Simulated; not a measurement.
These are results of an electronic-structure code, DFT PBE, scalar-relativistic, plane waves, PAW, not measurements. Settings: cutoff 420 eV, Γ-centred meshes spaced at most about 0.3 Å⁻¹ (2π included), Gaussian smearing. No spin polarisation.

Energies over the elements count from the elements' standard structures at the same level (O₂ as a molecule), with no fitted energy shifts. The references include grey tin.

These are static total energies at zero pressure. The comparison covers the computed candidates alone. Kohn–Sham gaps at this level usually fall short of measured ones.

A search for Sn3GeO8 gave 4 distinct relaxed structures. Coordination counts O atoms around Ge and Sn (those within 1.25 times the shortest such distance or 1.15 times the sum of covalent radii, 1.27 where that leaves under three). Cells relaxed within their symmetry can be saddle points.

**Question.** Which structure of Sn3GeO8 came out lowest?

**Answer.** The one with Sn and Ge ordered on rutile sites, space group Cmmm (No. 65), reached from: Sn and Ge ordered on rutile sites. It has a = 6.692 Å, b = 6.721 Å, c = 6.319 Å, 11.8 Å³/atom, a gap of 0.63 eV on the mesh. Sn on a site of symmetry mmm has 6 O at 2.06–2.10 Å; around Sn on a site of symmetry mm2 lie 6 O at 2.07–2.10 Å; Ge is surrounded by 6 O at 1.94–1.96 Å; O on a site of symmetry 2mm has 1 Ge at 1.96 Å and 2 Sn at 2.07 Å; 2 more sites not described. Its energy over the elements is −1.579 eV/atom. A negative formation energy is needed for stability but isn't enough: competing phases decide. An observed structure of this formula, if there is one, may be missing.

Space group Cmmm (No. 65). a = 6.692 Å, b = 6.721 Å, c = 6.319 Å, α = 90.00°, β = 90.00°, γ = 90.00°
| atom | site | symmetry | x | y | z |
| --- | --- | --- | --- | --- | --- |
| Sn | 2c | mmm | 0.5000 | 0.0000 | 0.5000 |
| Sn | 4k | mm2 | 0.0000 | 0.0000 | 0.7565 |
| Ge | 2b | mmm | 0.5000 | 0.0000 | 0.0000 |
| O | 4g | 2mm | 0.2072 | 0.0000 | 0.0000 |
| O | 4h | 2mm | 0.1923 | 0.0000 | 0.5000 |
| O | 8n | m.. | 0.5000 | 0.8128 | 0.7660 |

**Question.** How much higher is the R-3 structure with 10.9 Å³/atom and coordination Sn 6, Ge 6 (reached from: Sn and Ge ordered on pyrite sites)?

**Answer.** 109 meV/atom. Its gap on the mesh is 0.60 eV.

**Question.** How much higher is the P2 structure with 11.6 Å³/atom and coordination Sn 6, Ge 6 (reached from: Sn/Ge ordered on a cell of SnO2)?

**Answer.** 16 meV/atom. Its gap on the mesh is 0.99 eV.

Some structure types and database cells were kept out of the candidates from the start, so a known form may be missing.
